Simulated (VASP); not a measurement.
The system is SnF3.

```
Sn F
1.0
     3.94473    0.00000    0.00000
     0.00000    3.94473    0.00000
     0.00000    0.00000    4.08929
Sn F
1 3
Direct
  0.50000 0.50000 0.07954
  0.50000 0.00000 0.95663
  0.00000 0.50000 0.95663
  0.00000 0.00000 0.12158
```

The cell was built by a generator and needn't be a form met in nature.

```yaml
Program: VASP 6.6.1
Task: relaxation of cell and atoms
Functional: PBE
Potentials_or_basis: VASP PAW PBE potentials, release 64 (Sn_d, F)
Cutoff: 520 eV
k_mesh: 5 × 5 × 5
Occupations: gaussian, width 0.15 eV
Spin: no spin polarisation
```

At the start: pressure 20.8 GPa; volume 15.91 Å³/atom.

Task: How do energy, volume and symmetry change on relaxing?

Result: Over 19 steps the energy falls by 913.4 meV/atom and the volume is 14.27 Å³/atom (-10.3 %); space group P4mm (No. 99, to 0.05 Å).

The path:
```tsv
step	energy change (eV)	largest force (eV/Å)	pressure (GPa)	volume (Å³)
1	0.0000	3.2941	20.77	63.63
2	-0.9288	0.5710	-8.25	84.36
3	-1.2089	1.2798	-1.62	76.18
4	-1.4184	1.6591	-2.65	75.24
5	-2.2478	1.6738	-5.03	72.28
6	-3.3303	1.5434	-10.12	65.83
7	-3.4320	1.3240	-9.16	63.93
8	-3.5191	0.7992	-5.23	59.16
9	-3.5245	0.9172	-5.86	59.99
10	-3.5813	0.6090	-3.91	59.36
11	-3.6375	0.3720	-0.49	58.01
12	-3.6381	0.4758	-0.03	57.87
13	-3.6425	0.3272	-0.06	57.78
14	-3.6501	0.1476	-0.26	57.55
15	-3.6498	0.2109	-0.46	57.09
16	-3.6525	0.0721	-0.50	57.35
17	-3.6523	0.1041	-0.28	57.25
18	-3.6526	0.0366	-0.46	57.31
19	-3.6536	0.0203	0.19	57.08
```

Final structure:
```
CELL_PARAMETERS angstrom
3.54063 0.00000 0.00000
0.00000 3.54063 0.00000
0.00000 0.00000 4.55297
ATOMIC_POSITIONS crystal
Sn 0.50000 0.50000 0.10758
F 0.50000 0.00000 0.85350
F 0.00000 0.50000 0.85350
F 0.00000 0.00000 0.29979
```

Caveat: an odd number of electrons without spin polarisation forces a metal; a magnetic or distorted state may lie lower.

The PBE cell relaxation behind this (4 atoms in its input) took 56 s of wall time on one MPI rank of Intel Xeon 6975P-C (Granite Rapids). The command was `mpirun -np 1 vasp_std > vasp.out`. The host was shared, so the time is rough.
